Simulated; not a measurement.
**YbSb: settings compared**

Input:

```yaml
crystal:
  lattice:
    - [0.0, 3.010184, 3.010184]
    - [3.010184, 0.0, 3.010184]
    - [3.010184, 3.010184, 0.0]
  atoms:
    - { symbol: Yb, position: [0.0, 0.0, 0.0] }
    - { symbol: Sb, position: [0.5, 0.5, 0.5] }
  symmetry: { tolerance: 0.0003 }
kpoints:
  mp_grid: { grid: [5, 5, 5], shift: [0, 0, 0] }
magnetization:
  spin_polarized: false
scf:
  occupations: { method: fermi_dirac }
hamiltonian:
  pseudopotentials: { kind: paw }
  xc: r2scan
basis:
  ecutwfc: 500
output:
  forces: true
  stress: true
  eigenvalues: true
relax:
  max_steps: 40
  cell: {}
```

Run with:

```bash
dft run input.yaml --threads 1 --pin off --max-ram 2560MiB --backend cpu --events-out ev --progress --plain --runs-dir out
```

Origin of the cell: a known structure type with other elements, at an estimated volume, so it need not be a known compound.

The smearing width isn't typed, so it takes its default of 0.1 eV.

Output of this run (shortened):

```
SCF iter   1: F=—  HF=-20307.074518 eV  Δρ=2.44e-2  dr2=2.80e-1  dr2_τ=1.67e-2
SCF iter   2: F=—  HF=-20308.405853 eV  Δρ=1.44e-1  dr2=1.06e1  dr2_τ=1.36e-2  defer=3  recentre
SCF iter   3: F=—  HF=-20307.084481 eV  Δρ=4.06e-3  dr2=6.89e-3  dr2_τ=5.50e-4
SCF iter   4: F=—  HF=-20307.079894 eV  Δρ=1.69e-3  dr2=1.65e-3  dr2_τ=4.01e-4
SCF iter   5: F=—  HF=-20307.080094 eV  Δρ=1.39e-3  dr2=1.48e-3  dr2_τ=2.60e-5
SCF iter   6: F=—  HF=-20307.080005 eV  Δρ=6.54e-4  dr2=3.32e-4  dr2_τ=1.16e-6
SCF iter   7: F=—  HF=-20307.079972 eV  Δρ=1.80e-4  dr2=3.05e-5  dr2_τ=3.12e-7
SCF iter   8: F=—  HF=-20307.079966 eV  Δρ=8.46e-5  dr2=3.95e-6  dr2_τ=1.05e-8
SCF iter   9: F=—  HF=-20307.079965 eV  Δρ=2.31e-5  dr2=3.33e-7  dr2_τ=5.97e-10
SCF iter  10: F=-20307.079965 eV  HF=-20307.079965 eV  Δρ=3.65e-6  dr2=5.56e-9  dr2_τ=2.02e-10
relax step   1: F+E_penalty+E_count = -20307.079965 eV  Δ(F+E_penalty+E_count) = +0.000e0 eV  max|allowed force component| = 0.0 eV/Å  Δτ_max = 0.0000 Å  P = +5.516 GPa  Ω = 54.552 Å³  (10 SC […]
relax step   2: F+E_penalty+E_count = -20307.142284 eV  Δ(F+E_penalty+E_count) = -6.232e-2 eV  max|allowed force component| = 0.0 eV/Å  Δτ_max = 0.0000 Å  P = -2.183 GPa  Ω = 62.925 Å³  energ […]
relax step   3: F+E_penalty+E_count = -20307.163702 eV  Δ(F+E_penalty+E_count) = -2.142e-2 eV  max|allowed force component| = 0.0 eV/Å  Δτ_max = 0.0000 Å  P = -0.339 GPa  Ω = 60.302 Å³  energ […]
relax step   4: F+E_penalty+E_count = -20307.164185 eV  Δ(F+E_penalty+E_count) = -4.835e-4 eV  max|allowed force component| = 0.0 eV/Å  Δτ_max = 0.0000 Å  P = +0.029 GPa  Ω = 59.843 Å³  energ […]
relax step   5: F+E_penalty+E_count = -20307.164843 eV  Δ(F+E_penalty+E_count) = -6.577e-4 eV  max|allowed force component| = 0.0 eV/Å  Δτ_max = 0.0000 Å  P = +0.043 GPa  Ω = 59.843 Å³  stress off target by 4.26e-2 GPa […]
SCF 5 converged in 7 iterations: F = -20307.164843 eV  dr2 = 5.01e-12
basis re-selected at this cell: Δ(F+E_penalty+E_count) = -6.577e-4 eV, ΔP = +0.014 GPa vs the last step (what re-selecting the basis moved, of the pressure what is left beyond the Pulay corre […]
SCF converged after 7 iterations
Free energy (F): -20307.164843 eV
Harris-Foulkes:  -20307.164843 eV  (|F-HF|=0.00e0)
Internal energy: -20307.028661 eV  (E = F + TS)
E sigma→0 (E₀):  -20307.096752 eV
Entropy (-TS):   -0.136182 eV (-68.091 meV/atom)
Fermi energy:    10.424728 eV
--- Per-component energies (eV) ---
  E_band       = -161.400156
  E_kinetic    = 567.151902
  E_local      = -7772.560587  (includes V_loc(G=0)·N_el)
  E_nonlocal   = 895.395272
  E_hartree    = 3419.494648
  E_xc         = -291.112402
  E_vxc        = -335.858313  (∫ρ·V_xc dr)
  E_paw        = -11958.439283  (= ΣΔE_a)
  E_vpaw       = -375.618265  (= ΣTr[D̂ρ^β])
  E_aug_tail   = 0.000001  (compensation charges beyond the density's cutoff)
  E_vtau       = 21.100410  (kinetic-family band-sum trace: ∫τ·v_τ [+ j·A + Jᵃ·Aᵃ] dr)
  E_ewald      = -5168.313457
  E_core_change = 1.355243  (= ΣΔE_core)
  E_smearing   = -0.136182  (= −TS)
  Σ components = -20307.164843   (vs F -20307.164843, Δ=0.00e0)
--- Forces (eV/Å), atoms counted from 1 ---
  atom   1  Yb    -0.000000     0.000000     0.000000
  atom   2  Sb     0.000000     0.000000     0.000000
  max |Σ_I F_I| component: 0.0 eV/Å
--- Stress (GPa, compression-positive) ---
        0.042615      -0.000000       0.000000
       -0.000000       0.042615      -0.000000
       -0.000000      -0.000000       0.042615
  P = ⅓ Tr σ = 0.0426 GPa (0.426 kbar)
--- Relaxed structure (4 steps of the walk, 4 accepted, 1 SCFs on fresh bases) ---
  F+E_penalty+E_count = -20307.164843 eV   max|allowed force component| = 0.0 eV/Å   (the final SCF, on the basis selected at the relaxed cell)
  cell:  # Å, volume = 59.8426 Å³
    - [0.0, 3.104514, 3.104514]
    - [3.104514, 0.0, 3.104514]
    - [3.104514, 3.104514, 0.0]
  atoms:
    - { symbol: Yb, position: [0.0, 0.0, 0.0] }
    - { symbol: Sb, position: [0.5, 0.5, 0.5] }
```

The same input was run again with these changes:

1. `scf.initial_density.chi_scale` default → 0.1
2. `basis.xc_grid` default → 4; `scf.mixing.preconditioner` default → ldos
3. `scf.occupations.width` default → 0.3
4. `magnetization` { spin_polarized: false } → { spin_polarized: true, initial_magnetization: 40 }; `scf.max_iter` default → 60; typed moments: none

| run | end | SCF iterations | volume (Å³/atom) | max force component (eV/Å) | gap on mesh (eV) | moment (μB) | ΔE(σ→0) (meV/atom) |
| --- | --- | --- | --- | --- | --- | --- | --- |
| base | converged | 43 | 29.92 | 0.000 | none | – | 0 |
| 1 | converged | 43 | 29.92 | 0.000 | none | – | 0.00 |
| 2 | converged | 45 | 29.92 | 0.000 | none | – | 0.00 |
| 3 | converged | 50 | 30.22 | 0.000 | – | – | -43.51 |
| 4 | converged | 116 | 29.93 | 0.000 | none | 0.27 | -1.37 |

Energies are compared only where functional, datasets, charge and starting cell are the same.

Not properties of the system: run 3 (too coarse or loose: `scf.occupations.width` = 0.3).

Caveats of the base run: f shells without a U or exact exchange are poorly placed; no spin polarisation, so a magnetic state may lie lower; no spin-orbit coupling, though heavy elements are present; the k mesh is coarse if the cell is a metal; the relaxation held the start's symmetry, so the end may be a saddle point.

Run 3: wide smearing.
Run 4: a starting moment was lost; typed moments were cut to what the open shells hold.

The base run ran for 21 s of wall time on 1 CPU thread(s) of a shared host, from the program's own first density.
